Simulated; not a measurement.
Strain and the gap of CdTe (wurtzite)

CdTe built on the wurtzite prototype, relaxed with r2SCAN in a PAW code. Space group P6_3mc (No. 186), hexagonal; conventional cell a = 4.634 Å, c = 7.596 Å, 35.32 Å³ an atom. Cd has 4 Te at 2.84 Å; Te has 4 Cd at 2.84 Å.

The axes x, y and z are those of this cell:
```
CELL_PARAMETERS angstrom
4.63411 0.00000 0.00000
-2.31705 4.01326 0.00000
0.00000 0.00000 7.59631
ATOMIC_POSITIONS crystal
Cd 0.33333 0.66667 0.00027
Cd 0.66667 0.33333 0.50027
Te 0.33333 0.66667 0.37473
Te 0.66667 0.33333 0.87473
```

Unstrained: The PBE gap is direct at Γ: 0.696 eV. With r2SCAN the gap is 1.208 eV and direct, at Γ. HSE06 gives a direct gap of 1.548 eV at Γ. Meshes: PBE 6×6×4, r2SCAN 6×6×4, HSE06 6×6×2. Strains are changes of length per length. After each strain the atoms were relaxed again with r2SCAN within the symmetry that the strain leaves, so tilts or polar shifts that break it weren't tested; points keep the names that they have in the unstrained zone. All values are calculated for a non-magnetic cell, which may be hypothetical.

Changes of the least gap in eV (an overlap counts as a negative gap):
```
                                                      strain  volume change (%)  space group     PBE  r2SCAN   HSE06  energy rise, r2SCAN (meV/atom)
                                     uniaxial -1.0 % along z               -1.0       P6_3mc  +0.051  +0.056  +0.057                             0.7
epitaxial +4.0 % in the xy plane, free normal strain -2.98 %               +4.9       P6_3mc  -0.220  -0.246  -0.259                            24.2
                            isotropic -1.0 % on every length               -3.0       P6_3mc  +0.095  +0.102  +0.107                             3.9
epitaxial +0.5 % in the xy plane, free normal strain -0.44 %               +0.6       P6_3mc  +0.000  +0.001  -0.001                             0.4
```

Uniaxial -1.0 % along z, other directions held. HSE06: the gap goes from 1.548 to 1.605 eV (+0.057 eV); with r2SCAN the top three valence levels at Γ, grouped 2+1 from the top over 65 meV, become 2+1 over 18 meV. Stress change with r2SCAN, compression positive: xx +0.28, yy +0.28, zz +0.70 GPa.

Epitaxial +4.0 % in the xy plane, free normal strain -2.98 %. PBE: the gap goes from 0.696 to 0.476 eV (-0.220 eV); least and direct gap lie within 0.04 eV, so its kind isn't settled. HSE06: the gap goes from 1.548 to 1.289 eV (-0.259 eV); with r2SCAN the top three valence levels at Γ, grouped 2+1 from the top over 65 meV, become 1+2 over 178 meV. Stress change with r2SCAN, compression positive: xx -2.57, yy -2.57, zz +0.03 GPa.

Isotropic -1.0 % on every length. HSE06: the gap goes from 1.548 to 1.655 eV (+0.107 eV). Stress change with r2SCAN, compression positive: xx +1.29, yy +1.29, zz +1.30 GPa. For HSE06, dE_g/d ln V = -3.6 eV over this step.

Epitaxial +0.5 % in the xy plane, free normal strain -0.44 %. HSE06: the gap goes from 1.548 to 1.547 eV (-0.001 eV); with r2SCAN the top three valence levels at Γ, grouped 2+1 from the top over 65 meV, become 2+1 over 20 meV. Stress change with r2SCAN, compression positive: xx -0.34, yy -0.34, zz +0.04 GPa.

Spin-orbit coupling is left out, which matters wherever the heavy atoms make up the band edges.

The meshes of the hybrids are coarse, so their gaps aren't converged to the digits shown.

The splittings at Γ are without spin-orbit coupling, which regroups them where it is of like size or larger.

Wall times with 4 atoms in the input: PBE single point (5 runs), 13 to 15 s each; r2SCAN single point (5 runs), 24 to 27 s each; HSE06 single point (5 runs), 5 to 6.1 min each. They ran on 2 threads of Arm Neoverse N1. Launch command: `dft run input.yaml --threads 2 --pin off --max-ram 2211MiB --backend cpu --events-out ev --progress --plain --runs-dir out`. Each time covers all that its run computed. The hosts were shared, so the times are rough. The program was a development build.
